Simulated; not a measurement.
A set of 12 reactions (ligand exchange), with CCSD(T)/CBS values in kJ/mol:

```tsv
reaction	ΔE
`[NH2][Sn][F]` + CH₃OH → `C[O][Sn][NH2]` + H–F	40.0
`C/C=C\BN` + HCl → `NBCl` + `C=CC`	-75.0
`NN([SiH3])[SiH3]` + `C[SiH2]O` → `C[SiH2]O[SiH3]` + `NN[SiH3]`	-51.0
`[F][In]([F])[I]` + `N=C=O` → `O=C=[N][In]([F])[F]` + HI	94.0
`BBC` + HI → `CBI` + BH₃	-87.0
`O[SiH2]S[Si](F)(Cl)Cl` + `OBF` → `O[SiH2]OBF` + `F[Si](S)(Cl)Cl`	-28.3
`C=[C]([SiH3])[GeH3]` + `COB(C)O` → `COB(C)O[SiH3]` + `C=[CH][GeH3]`	-82.1
`C[SiH2]C[SiH2]F` + `C=N` → `C=N[SiH2]F` + `C[SiH2]C`	-37.9
`[F][GeH2][GeH3]` + HI → `[F][GeH2][I]` + GeH₄	-57.5
`N[SiH](F)F` + `[OH][SnH3]` → `N[SiH](F)[O][SnH3]` + H–F	11.5
`[F][GeH2][GeH3]` + `BO` → `B[O][GeH2][F]` + GeH₄	-11.1
`ClC[SiH2]Cl` + `CC(=O)O` → `CC(=O)O[SiH2]Cl` + `CCl`	-91.8
```

Isolated molecules relaxed with PBE0-D4/def2-TZVP; ΔE leaves out vibrations. CBS: MP2 limit from def2 TZ/QZ plus the TZ coupled-cluster correction, frozen cores. This one scheme is used for every species. Functionals use def2-TZVPP. B3LYP here is the variant with VWN-RPA as its local correlation; programs differ in this. def2 core potentials past Kr. For Ge, I, In, Sn outer-core shells are correlated without core-valence functions, which leaves a few kJ/mol of doubt a bond. Scalar relativity is left out up to krypton. Each species was taken in one conformer, which may not be the lowest.

Problem. Give the mean, mean absolute and largest difference (level minus CCSD(T)/CBS, kJ/mol) for: r2SCAN-D4, PBE0-D4, B3LYP-D4, ωB97M-V, PBE0, B3LYP, HF/def2-TZVPP, SCS-MP2/def2-TZVPP, CCSD(T)/def2-TZVPP, HF/def2-QZVPP, MP2/def2-QZVPP, HF/CBS(def2), MP2/CBS(def2), CCSD/CBS(def2). (Estimate.)

Solution. Computed: 
```
             level  mean  mean absolute  largest
         r2SCAN-D4   3.2            4.5     12.5
           PBE0-D4   6.1            6.1     12.4
          B3LYP-D4   2.0            3.9     11.6
           ωB97M-V   2.0            2.7      9.6
              PBE0   6.0            6.9     14.1
             B3LYP   1.8            8.5     17.6
     HF/def2-TZVPP  -8.9           15.0    -27.4
SCS-MP2/def2-TZVPP  -4.2            4.9    -11.7
CCSD(T)/def2-TZVPP  -1.0            2.5    -10.4
     HF/def2-QZVPP  -9.4           16.0    -29.6
    MP2/def2-QZVPP  -2.5            3.4    -12.8
      HF/CBS(def2)  -9.5           16.1    -29.9
     MP2/CBS(def2)  -1.9            3.9    -13.6
    CCSD/CBS(def2)  -0.6            2.1     -5.1
```

The largest T1 diagnostic in the set is 0.018, for `N=C=O` (customary mark 0.02).

CCSD(T)/CBS is a level of theory with its own doubt, and the functionals carry their triple-zeta basis error, so these figures describe this set and don't rank the functionals.

Wall times of runs on species here (2 to 15 atoms): PBE0-D4/def2-TZVPP single point (43 runs), 0.15 to 17 s each on 2 to 4 threads, plus one NVIDIA H100 GPU for 2 of the runs; B97M-V/def2-TZVPP single point (38 runs), 0.45 to 25 s each on 2 to 4 threads; CCSD(T)/def2-TZVPP single point (43 runs), 0.25 s to 15 min each on 2 to 4 threads, plus one NVIDIA H100 GPU for 7 of the runs; PBE0-D4/def2-TZVP vibrational analysis (37 runs), 1.2 s to 6.1 min each on 2 to 4 threads. They ran on various AMD EPYC, Arm Neoverse and Intel Xeon processors (where recorded). Some hosts and some GPUs were shared, so the times are rough. The program was a development build.
